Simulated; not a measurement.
# Electron–phonon scattering in Re-Pd-Pd-Re stack of (100) layers, part 2 of 5

How good a conductor is Re-Pd-Pd-Re stack of (100) layers when only phonons scatter, and how much computing does the answer need?

DFT PBE, scalar-relativistic, plane waves, PAW; PAW set soft_1.

So far. Step 4 (Relaxing cell and atoms): Little changed from the start: no atom moved by 0.005 Å and no cell edge by 0.1 %. Step 5 (Tight relaxation): Little changed from the start: no atom moved by 0.005 Å and no cell edge by 0.1 %.

## 6. Lattice stability: q 2×2×1, k 6×6×1

Couplings are defined for a stable lattice alone, so phonons come first.

Input file input.yaml:

```yaml
crystal:
  lattice:
    - [2.6263474178, 0.0, 0.0]
    - [0.0, 2.6263474178, 0.0]
    - [0.0, 0.0, 35.4699997778]
  atoms:
    - { symbol: Re, position: [0.0, 0.0, 0.1495104647] }
    - { symbol: Pd, position: [0.5, 0.5, 0.2059663026] }
    - { symbol: Pd, position: [0.0, 0.0, 0.2686601453] }
    - { symbol: Re, position: [0.5, 0.5, 0.3251159832] }
  periodic: [true, true, false]
kpoints:
  mp_grid: { grid: [6, 6, 1] }
hamiltonian:
  xc: pbe
  pseudopotentials: { kind: paw, paw: { folder: soft_1 } }
scf:
  occupations: { method: methfessel_paxton, width: 0.2 }
output:
  eigenvalues: true
phonons:
  method: dfpt
  qmesh: [2, 2, 1]
  temperatures: { t_max: 1000, t_step: 50 }
  qpath:
    path: [[0.0, 0.0, 0.0], [0.0, 0.5, 0.0], [0.5, 0.5, 0.0], [0.0, 0.0, 0.0]]
    npoints: 10
```

Command:

```
$ dft run input.yaml --threads 4 --pin off --max-ram 12288MiB --backend cpu --events-out ev --progress --plain --runs-dir out
```

Numbers of over 12 decimals in the logs are rounded to 6 here.

Log:

```text
Warning: crystal.symmetry: narrowed to the stabiliser of the run's FFT grids — unitary ops 16 → 8. A phonons.method: dfpt run fills in the rows of the dynamical matrix that it does not solve by its symmetry operations, which is exact only for operations that map its FFT grids onto themselves: filled in by any other, the frequencies could depend on the order in which like atoms are typed, or, by more than the grids' own error, on where the crystal sits among the grids' points. Excluded: 8 operations. The run can therefore solve more perturbations, solve them on more k-points, or both, and cost more. [rest of the remark cut]
[...]
Crystal: 4 atoms, lattice volume = 244.661 Å³
Basis set: ecut = 420 eV, 4835 PW (Γ), exchange–correlation on 36×36×480 points (8 copies of the dense FFT grid, shifted against one another)
Bands: 40, of which v1, the nominal top of the filled ones, is band 33 counted from 1 (32 counted from 0)
Symmetry: 16 space group operations
k-points: 10 of 36 (irreducible under 8 space group operations)
[...]
SCF iter   1: F=—  HF=-35693.248579 eV  |F-HF|=—  |Δ(HF+E_count)|=         —  Δρ=1.89e-1  dr2=3.91e2  ethr=3.10e-3  ⟨swp⟩=15.1  Hψ=2914  notcnv=0
[...]
SCF iter  16: F=-35680.780464 eV  HF=-35680.780464 eV  |F-HF|=8.00e-11  |Δ(HF+E_count)|=  9.68e-10  S|Δr|=    0.00e0  Δρ=2.14e-8  dr2=1.02e-12  ethr=1.00e-12  ⟨swp⟩=19.9  Hψ=3343  notcnv=0
SCF 1 converged in 16 iterations: F = -35680.780464 eV  dr2 = 1.02e-12
[...]
phonons: the bands overlap, so this run is a metal and interpolates without the dipole-dipole term. If the crystal is really an insulator or semiconductor, its LO-TO splitting is missing
NSCF: frozen V_eff on 10 k-points
WARN: eigensolver did not converge (k=0): 1 band(s) unlocked after 2 eigensolves, warm-restarted (20 sweeps on the last) at ethr=2.30e-12 eV (storage-precision floor; scheduled 1.00e-12 eV) (lowest unlocked band 39, counted from 0; max residual 1.37e-4 eV among the unlocked bands, 1.37e-4 eV over every band; other slots of this pass that fall short are told together in one closing line; warning suppressed until the next SCF loop or pass starts)
[...]
DFPT response loops at q = (0, 0, 0) (fractional): preconditioner auto → none (partly filled bands, converged f_vac=0.704); β = 0.50; Broyden in place of MSR1
[...]
SCF converged after 16 iterations
Stability not checked: this state was not tested for a lower state beside it, because cold or Methfessel-Paxton smearing, or corrected tetrahedra, fill the levels in a way that the test cannot read (fill_not_monotonic; see scf.lower_state_search)
Free energy (F): -35680.780464 eV
[...]
Internal energy: -35680.785122 eV  (E = F + TS)
E sigma→0 (E₀):  -35680.781629 eV
Entropy (-TS):   0.004657 eV (1.164 meV/atom)
Fermi energy:    -5.290280 eV
Step filling:    the computed levels leave a gap of 0.0010 eV = 0.0 smearing widths at the electron count; against every level under it full and every level over it empty, smearing changes F+E_penalty+E_count by -7.684 meV and its σ→0 estimate by -8.848 meV
[...]
--- Band table (eV; the first three rows and the last of 10) ---
  k-point 0: bands = [... 29 lower, -7.2311, -6.8696, -6.4759, -6.2422, -5.7583, -4.3479, -3.8350, -3.8350, ... 3 higher]
  k-point 1: bands = [... 29 lower, -7.3658, -6.7587, -6.7117, -6.4027, -6.3509, -5.7373, -3.6448, -3.5981, ... 3 higher]
  k-point 2: bands = [... 29 lower, -7.2633, -7.0370, -7.0277, -5.5233, -5.2370, -4.5791, -4.4679, -4.3726, ... 3 higher]
  k-point 9: bands = [... 29 lower, -5.8055, -5.1551, -5.1551, -4.2580, -4.2580, -0.6467, -0.6467, 0.0837, ... 3 higher]
--- Phonons (Γ-DFPT): 8 representative perturbations + reference (Σ response iterations 47) ---
  ASR residual: 1.304e-4 → 0.000e0 eV/Å²; symmetrization residual: 8.663e-5 eV/Å²
  The last average, over the group as it would stand without the narrowing to the FFT grids, took up to 2.323e-5 eV/Å² of the zone centre's force constants
  ASR residual per site (eV/Å²): 7.06e-5 8.61e-5 1.30e-4 1.17e-4
  Γ frequencies (cm⁻¹): 0.00 0.00 0.00 38.88 38.88 76.90 109.96 109.96 131.06 131.06 166.30 202.26
--- Phonons (arbitrary-q DFPT): 3 irreducible q on the 2×2×1 mesh ---
  q = [0.0000, 0.0000, 0.0000] (star 1, of the zone-centre solve; hermiticity 1.66e-5, symmetrization 1.40e-12, taken by the last average 2.23e-6): -0.00 -0.00 0.00 38.88 38.88 76.90 109.96 109.96 131.06 131.06 166.30 202.26
  q = [0.0000, -0.5000, 0.0000] (star 2, 12 solved perturbations on 16 of 36 k-point pairs; hermiticity 3.10e-6, symmetrization 9.52e-10, taken by the last average 9.01e-7): -33.19 -33.19 39.52 39.52 88.49 88.49 131.83 131.83 169.46 169.46 269.69 269.69
  q = [-0.5000, -0.5000, 0.0000] (star 1, 8 solved perturbations in 104 linear systems a pass and spin channel, the states on 16 of 36 k-point pairs; hermiticity 3.62e-6, symmetrization 5.07e-10, taken by the last average 8.73e-7): -47.29 -47.29 43.04 43.04 57.89 57.89 163.76 163.76 257.80 257.80 264.30 264.30
  sum rule: each row above includes the acoustic sum rule's correction from the zone centre's row sums; it moved no ω² by more than (0.58 cm⁻¹)²
  mesh force constants: q→R imaginary residual 1.00e-17; ASR residual 1.304e-4 → 0.000e0 eV/Å²; symmetrization residual 7.105e-15 eV/Å²
  interpolated dispersion: 31 rows × 12 modes
  density of states and harmonic sums: on the 24×24×1 q-mesh, interpolated from the force constants of a 2×2×1 supercell (no non-analytic term)
  largest difference from the sums on the solved wave vectors: F 3.83e-1 eV, S 5.11e-4 and C_V 1.28e-4 eV/K
  zero-point energy: 0.087830 eV/cell   skipped modes (ω ≤ 0): 74, of them read as no rigid motion or as one in doubt: 71 (7.604e-1 modes/cell left out, lowest -47.29 cm⁻¹)   left out of the sums: 6.38e-2 of the cell's modes: C_V's classical limit lies that fraction below 3 k_B per atom; for a crystal, a wire or a layer, F and S can be off by more, and a phonons.interpolated_qmesh denser along its periods is the remedy for the sampling
```

It took 2.9 min on 4 threads of Arm Neoverse V2, shared host; peak memory 1.1 GiB; 11 min of CPU time.

Numbers from this step:

```yaml
share_of_imaginary_modes_in_the_plain_interpolation_between_solved_wavevectors: 0.0597
highest_frequency_solved_or_plainly_interpolated: 269.7 cm⁻¹
```

Solved on the 2×2×1 mesh alone; all other wavevectors are interpolated. Phonon branches along the path, in cm⁻¹:

```
  point  branch 1  branch 2  branch 3  branch 4  branch 9  branch 10  branch 11  branch 12
      Γ         0         0         0        39       131        131        166        202
halfway         6        19        36        36       163        193        203        213
      X       -33       -33        40        40       170        170        270        270
halfway        21        21        47        47       195        195        265        265
      M       -47       -47        43        43       258        258        264        264
halfway        -4        35        40        51       194        201        206        206
      Γ         0         0         0        39       131        131        166        202
```

Lowest modes at the softest wavevector of the mesh. The modes at q = (0.500, 0.500, 0.000) (shares of kinetic energy by element, %) (negative means imaginary):

```
mode  frequency (cm⁻¹)  Re %  Pd %
   1             -47.3    99     1
   2             -47.3    99     1
   3              43.0    99     1
   4              43.0    99     1
   5              57.9    99     1
   6              57.9    99     1
```

Displacements in mode 1 (-47.3 cm⁻¹), the largest set to 1, in the home cell (x, y, z of the real part, then of the imaginary part):
```
Re1  0.00  0.00  0.01  0.00  0.00 -0.10
Pd2  0.00  0.00 -0.12  0.00  0.00  0.00
Pd3  0.00  0.00  0.00  0.00  0.00 -0.01
Re4  0.00  0.00 -1.00  0.00  0.00  0.00
```

Displacements in mode 4 (43.0 cm⁻¹), the largest set to 1, in the home cell:
```
Re1 0.31 1.00 0.00
Pd2 0.10 0.03 0.00
Pd3 0.03 0.10 0.00
Re4 1.00 0.31 0.00
```

Among the solved wavevectors the lowest mode, translations apart, is -47.3 cm⁻¹, imaginary.

## 7. Phonons: q 3×3×1, k 9×9×1

An imaginary mode on so few k-points may come from the sampling, so the phonons are repeated with another q and k mesh.

input.yaml: that of step 6 with these lines changed.

```diff
@@ -12,3 +12,3 @@
 kpoints:
-  mp_grid: { grid: [6, 6, 1] }
+  mp_grid: { grid: [9, 9, 1] }
 hamiltonian:
@@ -22,3 +22,3 @@
   method: dfpt
-  qmesh: [2, 2, 1]
+  qmesh: [3, 3, 1]
   temperatures: { t_max: 1000, t_step: 50 }
```

Log:

```text
[...]
Crystal: 4 atoms, lattice volume = 244.661 Å³
Basis set: ecut = 420 eV, 4835 PW (Γ), exchange–correlation on 36×36×480 points (8 copies of the dense FFT grid, shifted against one another)
Bands: 40, of which v1, the nominal top of the filled ones, is band 33 counted from 1 (32 counted from 0)
Symmetry: 16 space group operations
k-points: 15 of 81 (irreducible under 8 space group operations)
[...]
SCF iter   1: F=—  HF=-35693.338497 eV  |F-HF|=—  |Δ(HF+E_count)|=         —  Δρ=1.83e-1  dr2=3.60e2  ethr=3.10e-3  ⟨swp⟩=14.1  Hψ=4237  notcnv=0
[...]
SCF iter  14: F=-35680.750655 eV  HF=-35680.750655 eV  |F-HF|=1.31e-10  |Δ(HF+E_count)|=   1.31e-9  S|Δr|=    0.00e0  Δρ=3.49e-8  dr2=3.42e-12  ethr=1.00e-12  ⟨swp⟩=23.1  Hψ=6083  notcnv=0
SCF 1 converged in 14 iterations: F = -35680.750655 eV  dr2 = 3.42e-12
[...]
WARN: eigensolver did not converge in 2 slots of this pass, the one above among them; of largest residual over every band (k=0): 1 band(s) unlocked (lowest unlocked band 39, counted from 0; max residual 3.61e-4 eV among the unlocked bands, 3.61e-4 eV over every band); of lowest unlocked band (k=0): band 39
[...]
SCF converged after 14 iterations
[...]
Free energy (F): -35680.750655 eV
[...]
Internal energy: -35680.744582 eV  (E = F + TS)
E sigma→0 (E₀):  -35680.749137 eV
Entropy (-TS):   -0.006074 eV (-1.518 meV/atom)
Fermi energy:    -5.332028 eV
[...]
--- Band table (eV; the first three rows and the last of 15) ---
  k-point 0: bands = [... 29 lower, -7.1882, -6.8068, -6.4386, -6.2042, -5.7135, -4.3003, -3.7279, -3.7279, ... 3 higher]
  k-point 1: bands = [... 29 lower, -7.1965, -6.5621, -6.4585, -6.2621, -6.2006, -5.4694, -3.6278, -3.4983, ... 3 higher]
  k-point 2: bands = [... 29 lower, -7.3217, -7.0017, -6.7786, -6.5491, -6.1355, -5.2746, -3.5704, -3.5669, ... 3 higher]
  k-point 14: bands = [... 29 lower, -5.7254, -5.3385, -5.3315, -4.2724, -4.2223, -1.3900, -1.3265, -0.9693, ... 3 higher]
[...]
ASR residual: 7.852e-5 → 0.000e0 eV/Å²; symmetrization residual: 9.429e-5 eV/Å²
[...]
ASR residual per site (eV/Å²): 6.55e-5 3.26e-5 4.43e-5 7.85e-5
[...]
--- Phonons (arbitrary-q DFPT): 3 irreducible q on the 3×3×1 mesh ---
[...]
interpolated dispersion: 31 rows × 12 modes
[...]
zero-point energy: 0.100753 eV/cell   skipped modes (ω ≤ 0): 3   left out of the sums: 4.34e-4 of the cell's modes: C_V's classical limit lies that fraction below 3 k_B per atom; for a crystal, a wire or a layer, F and S can be off by more, and a phonons.interpolated_qmesh denser along its periods is the remedy for the sampling
```

The job ended after 7 min (4 threads; peak memory 2 GiB).

Numbers from this step:

| Item | Value |
| --- | --- |
| zero point energy | 0.1008 eV/cell |
| share of imaginary modes in the plain interpolation between solved wavevectors | 0 |
| highest frequency, solved or plainly interpolated | 265.4 cm⁻¹ |

Solved on the 3×3×1 mesh alone; all other wavevectors are interpolated. Phonon branches along the path, in cm⁻¹:

```
  point  branch 1  branch 2  branch 3  branch 4  branch 9  branch 10  branch 11  branch 12
      Γ         0         0         0        39       123        123        159        185
halfway        31        42        66        75       163        178        196        208
      X        63        63        83        83       181        181        265        265
halfway        93        93       111       111       191        191        259        259
      M       124       124       128       128       250        250        254        254
halfway        73        80        84        94       185        196        197        206
      Γ         0         0         0        39       123        123        159        185
```

Among the solved wavevectors the lowest mode, translations apart, is 38.7 cm⁻¹, so these are real on this k mesh. This mesh lacks the wavevector at which the coarser one was unstable.

[end of part 2 of 5]

[Logs are printed without paths, hosts, clocks, repeated set-up lines and the standing remarks that a program may print on its own settings, such as how far it seeks lower states.]

[Hosts, paths, dates, database ids (printed as entryN), source tags and the programs' standing remarks are cut or masked in the printed files.]
